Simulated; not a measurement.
Level of theory: DFT PBE, scalar-relativistic, plane waves, PAW. All cells share a 420 eV cutoff and Γ-centred k meshes spaced at most about 0.3 Å⁻¹ (about 0.25 or finer for metals, 2π included). No spin polarisation.

Temperature and zero-point effects are left out.

Question: Order these relaxed structures of Zn₂B₃ by energy, lowest first, with the energy over the lowest of them.
1. Space group P-3m1 (No. 164), trigonal, a = 2.946 Å, c = 7.083 Å. Zn is surrounded by 1 B at 2.13 Å, 3 B at 2.27 Å and 3 B at 2.58 Å; around B on a site of symmetry -3m lie 6 Zn at 2.27 Å; around B on a site of symmetry 3m lie 3 B at 1.71 Å, 1 Zn at 2.13 Å and 3 Zn at 2.58 Å.
2. Space group R-3m (No. 166), trigonal, a = 3.435 Å, c = 16.132 Å. Around Zn lie 6 B at 2.48 Å and 3 Zn at 2.68 Å; around B lie 4 B at 1.72 Å and 4 Zn at 2.48 Å.

Answer: 2 (0 meV/atom), 1 (208 meV/atom). Counting B atoms around Zn (those within 1.25 times the shortest such distance or 1.15 times the sum of covalent radii; a plus sign parts nearer from farther groups; the shortest distance is added where it is long for a bond): cell 2 has Zn 6 from 2.5 Å; cell 1 has Zn 4+3. Cell 2 and cell 1 both hold B–B nets. Both come from invented guesses. The lowest form computed isn't among them: it has space group C2/m (No. 12), 10.8 Å³/atom and lies 131 meV/atom below the best shown. Even the lowest of the cells shown lies +0.40 eV/atom against the elements.

Cells relaxed within their symmetry can be saddle points. Some types were kept out of the candidates beforehand, so the set may lack a known form.
